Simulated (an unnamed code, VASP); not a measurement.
# One calculation of MoS2, two programs

```
S Mo
1.0
     3.23664    0.00000    0.00000
    -1.61832    2.80301    0.00000
     0.00000    0.00000   25.90000
S Mo
2 1
Direct
  0.66667 0.33333 0.30526
  0.66667 0.33333 0.42281
  0.33333 0.66667 0.36410
```

Alike in both runs: task single point; functional PBEsol; dispersion D4; k mesh 12 × 12 × 1; occupations gaussian, width 0.04 eV; no spin polarisation.

```csv
,VASP,unnamed code
version,VASP 6.6.1,unnamed code
potentials or method,"VASP PAW PBE potentials, release 64 (S, Mo_sv)","scalar-relativistic, plane waves, PAW"
plane-wave cutoff (eV),520,420
valence electrons in the cell,26,26
```

|  | VASP | unnamed code | unnamed code less VASP |
| --- | --- | --- | --- |
| gap on the k mesh at the Fermi level (eV) | 1.13 | 1.12 | -0.011 |
| least direct gap on the mesh (eV) | 1.47 | 1.47 | -0.004 |
| rms of the force components (eV/Å) | 0.028 | 0.028 | +0.0003 |

With one functional, cell and mesh, what is left measures potentials, basis and numerics. The unnamed code warned: «pseudo_functional_mismatch».

Caveats: the PAW data sets were made with another functional, which shifts forces and pressure a little (VASP). A hybrid or GW would open this gap; PBEsol tends to underestimate it.

Time and hardware:

- unnamed code: 7.8 s of wall time on 2 threads of an Intel Xeon Platinum 8259CL (Skylake/Cascade Lake), started by `dft run input.yaml --threads 2 --pin off --max-ram 5120MiB --backend cpu --events-out ev --progress --plain --runs-dir out`.

Each time is that of a single run on a host shared with other jobs, which can slow it. A time includes anything else that the run computed. The unnamed code was a development build.
